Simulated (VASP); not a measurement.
# H₂S: screened Coulomb integrals of an active space by constrained RPA

H₂S, molecule in box, 3 atoms in the cell. PBE, constrained RPA for the effective Coulomb interaction; PAW potentials S_GW, H_GW (PBE set).

Target states: HOMO and LUMO; Empty bands asked for: 320; Cutoff of the response function (eV): 180.

## Input

INCAR.step1:
```
ENCUT = 420
PREC = Accurate
ISMEAR = -1
SIGMA = 0.02
LASPH = True
EDIFF = 1E-7
GGA = PE
ALGO = Normal
NELM = 150
LWAVE = True
LCHARG = False
```

INCAR.step2, as INCAR.step1 but for:
```
- ALGO = Normal
- NELM = 150
+ ALGO = Exact
+ NELM = 1
+ NBANDS = 324
+ LOPTICS = True
```

INCAR.step3:
```
ENCUT = 420
PREC = Accurate
ISMEAR = -1
SIGMA = 0.02
LASPH = True
GGA = PE
ALGO = CRPA
NBANDS = 324
ENCUTGW = 180
PRECFOCK = Fast
LOCALIZED_BASIS = BLOCH
LWAVE = False
LCHARG = False
NCRPA_BANDS = 4 5
NTARGET_STATES = 4 5
```

KPOINTS:
```
k-points
0
Gamma
  1 1 1
```

POSCAR:
```
H2S
1.0
    7.0900000000      0.0000000000      0.0000000000
    0.0000000000      7.7100000000      0.0000000000
    0.0000000000      0.0000000000      6.6500000000
S H
1 2
Direct
    0.5767912600      0.4454085500      0.5488872200
    0.5207122800      0.6112062300      0.5366315800
    0.4232087400      0.3887937700      0.4511127800
```

Commands (each step's output is kept before the next begins):
```
cat potpaw_PBE.64/S_GW/POTCAR potpaw_PBE.64/H_GW/POTCAR > POTCAR
cp INCAR.step1 INCAR
mpirun -np 4 vasp_std > vasp.out
cp INCAR.step2 INCAR
mpirun -np 4 vasp_std > vasp.out
cp INCAR.step3 INCAR
mpirun -np 4 vasp_std > vasp.out
```

## Result

- Screened Coulomb integral, mean over all pairs of target states (eV): 6.52
- Bare Coulomb integral, mean over all pairs (eV): 7.85
- Screened exchange between different states, mean (eV): 0.10
- Bare exchange between different states, mean (eV): 0.14

Target levels:

| Band | Energy (eV) | Occupation |
|---|---|---|
| 4 | -5.60 | 1.00 |
| 5 | -0.81 | 0.00 |

Screened density-density integrals (eV):

| Band | 4 | 5 |
|---|---|---|
| 4 | 9.57 | 5.61 |
| 5 | 5.61 | 5.28 |

Screened exchange integrals (eV):

| Band | 4 | 5 |
|---|---|---|
| 4 | 9.57 | 0.10 |
| 5 | 0.10 | 5.28 |

Bare density-density integrals (eV):

| Band | 4 | 5 |
|---|---|---|
| 4 | 12.74 | 6.37 |
| 5 | 6.37 | 5.92 |

VASP 6.6.1 took 562 s on 4 cores (AMD EPYC 7571), a shared host.
